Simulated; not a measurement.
All numbers below come from DFT PBE, scalar-relativistic, plane waves, PAW. All cells share a 420 eV cutoff and Γ-centred k meshes spaced at most about 0.3 Å⁻¹ (about 0.25 or finer for metals, 2π included). No spin polarisation.

All energies are static (0 K, no zero-point motion).

Compare these two cells of Nb3B, each relaxed at this level.

1. Space group P4/mmm (No. 123), tetragonal, a = 4.227 Å, c = 3.394 Å. Nb on a site of symmetry mmm is surrounded by 4 B at 2.71 Å, 4 Nb at 2.71 Å, 4 Nb at 2.99 Å and 2 Nb at 3.39 Å; Nb on a site of symmetry 4/mmm is surrounded by 8 Nb at 2.71 Å, 4 B at 2.99 Å and 2 Nb at 3.39 Å; B is surrounded by 8 Nb at 2.71 Å, 4 Nb at 2.99 Å and 2 B at 3.39 Å.

2. Space group Fm-3m (No. 225), cubic, a = 6.255 Å. Nb on a site of symmetry m-3m has 8 Nb at 2.71 Å and 6 B at 3.13 Å; Nb on a site of symmetry -43m has 4 B at 2.71 Å, 4 Nb at 2.71 Å and 6 Nb at 3.13 Å; B is surrounded by 8 Nb at 2.71 Å and 6 Nb at 3.13 Å.

Question: Which form is favoured at zero pressure, and by what margin per atom?

Answer: Cell 1 is lower, by 207 meV/atom. Cell 1 has Nb and B ordered on bcc sites, space group P4/mmm (No. 123), 15.2 Å³/atom and no gap on its mesh; cell 2 has the BiF3 (D0_3) type, space group Fm-3m (No. 225), 15.3 Å³/atom and no gap. Counting Nb atoms around B (those within 1.25 times the shortest such distance or 1.15 times the sum of covalent radii; a plus sign parts nearer from farther groups), cell 1 has B 8+4 and cell 2 has B 8+6. Even the lower one lies +0.18 eV/atom against the reference forms of the elements (uncorrected), so neither is stable at this level. Both come from invented guesses.

Cells relaxed within their symmetry can be saddle points.
